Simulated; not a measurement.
## Li₃Cl: from a trial structure to a relaxed crystal

The calculation used DFT PBE, scalar-relativistic, plane waves, PAW.

Li₃Cl was placed on the anti-AlF3 structure type (R-3c, No. 167), with Cl in place of Al, Li in place of F, at a guessed volume.

Input of the last, converged step (default PAW datasets):

```yaml
crystal:
  lattice:
    - [2.9824081532, 1.7218941501, 5.4678857174]
    - [-2.9824081532, 1.7218941501, 5.4678857174]
    - [0.0, -3.4437883002, 5.4678857174]
  atoms:
    - { symbol: Li, position: [0.5625425876, 0.9374574124, 0.25] }
    - { symbol: Li, position: [0.25, 0.5625425876, 0.9374574124] }
    - { symbol: Li, position: [0.9374574124, 0.25, 0.5625425876] }
    - { symbol: Li, position: [0.4374574124, 0.0625425876, 0.75] }
    - { symbol: Li, position: [0.75, 0.4374574124, 0.0625425876] }
    - { symbol: Li, position: [0.0625425876, 0.75, 0.4374574124] }
    - { symbol: Cl, position: [0.0, 0.0, 0.0] }
    - { symbol: Cl, position: [0.5, 0.5, 0.5] }
basis:
  ecutwfc: 420
kpoints:
  mp_grid: { grid: [6, 6, 6] }
hamiltonian:
  xc: pbe
scf:
  occupations: { method: gaussian, width: 0.01 }
output:
  forces: true
  stress: true
  eigenvalues: true
relax:
  adjacent_minimum: "off"
  f_tol: 0.01
  max_steps: 80
  cell: { stress_tol: 0.05 }
```

Launched as:

```bash
dft run input.yaml --threads 1 --pin off --max-ram 2560MiB --backend cpu --events-out ev --progress --plain --runs-dir out
```

The run took 16 s on 1 thread of AMD EPYC 9B14 (Zen 4), on a shared host, peak memory 0.51 GiB.

The program printed at the end:

```
SCF converged after 3 iterations
Free energy (F): -3392.888863 eV
Harris-Foulkes:  -3392.888863 eV  (|F-HF|=3.09e-10)
Internal energy: -3392.888863 eV  (E = F + TS)
E sigma→0 (E₀):  -3392.888863 eV
Fermi energy:    2.895749 eV
--- Per-component energies (eV) ---
  E_band       = -624.117344
  E_kinetic    = 451.293808
  E_local      = -1454.267211  (includes V_loc(G=0)·N_el)
  E_nonlocal   = -142.563012
  E_hartree    = 457.958796
  E_xc         = -276.784121
  E_vxc        = -324.599448  (∫ρ·V_xc dr)
  E_paw        = -1444.626995  (= ΣΔE_a)
  E_vpaw       = -69.899474  (= ΣTr[D̂ρ^β])
  E_aug_tail   = 0.000298  (compensation charges beyond the density's cutoff)
  E_ewald      = -983.900426
  E_smearing   =  0.000000  (= −TS)
  E_closure    = 0.000000  (closes the sum)
  Σ components = -3392.888863   (vs F -3392.888863, Δ=0.00e0)
--- Forces (eV/Å), atoms counted from 1 ---
  atom   1  Li    -0.00360842     0.00000000     0.00000000
  atom   2  Li     0.00180421    -0.00312499     0.00000000
  atom   3  Li     0.00180421     0.00312499     0.00000000
  atom   4  Li     0.00360842     0.00000000     0.00000000
  atom   5  Li    -0.00180421     0.00312499     0.00000000
  atom   6  Li    -0.00180421    -0.00312499     0.00000000
  atom   7  Cl     0.00000000     0.00000000     0.00000000
  atom   8  Cl     0.00000000     0.00000000     0.00000000
  max |Σ_I F_I| component: 3.47e-18 eV/Å
--- Stress (GPa, compression-positive) ---
        0.018345       0.000000       0.000000
        0.000000       0.018345       0.000000
        0.000000       0.000000       0.005427
  P = ⅓ Tr σ = 0.0140 GPa (0.140 kbar)
--- Relaxed structure (3 steps of the walk, 3 accepted, 1 SCFs on fresh bases) ---
  F+E_penalty+E_count = -3392.88886306 eV   max|allowed force component| = 3.608e-3 eV/Å   (the final SCF, on the basis selected at the relaxed cell)
  cell:  # Å, volume = 167.4824 Å³
    - [2.969146, 1.714237, 5.484230]
    - [-2.969146, 1.714237, 5.484230]
    - [0.000000, -3.428474, 5.484230]
  atoms:
    - { symbol: Li, position: [0.562824, 0.937176, 0.250000] }
    - { symbol: Li, position: [0.250000, 0.562824, 0.937176] }
    - { symbol: Li, position: [0.937176, 0.25, 0.562824] }
    - { symbol: Li, position: [0.437176, 0.062824, 0.750000] }
    - { symbol: Li, position: [0.750000, 0.437176, 0.062824] }
    - { symbol: Li, position: [0.062824, 0.750000, 0.437176] }
    - { symbol: Cl, position: [0.000000, 0.000000, 0.000000] }
    - { symbol: Cl, position: [0.5, 0.5, 0.500000] }
```

Absolute energies hang on the potentials; compare differences alone.

The result has space group R-3c (No. 167). Li has 2 Cl at 2.46 Å; Cl is coordinated by 6 Li at 2.46 Å.

Against the elements it lies at -0.735 eV/atom. The zero of energy is the elements' standard structures at the same level (Cl₂ as a molecule); no fitted shifts are applied.

A structure relaxed within its symmetry needn't be a true minimum.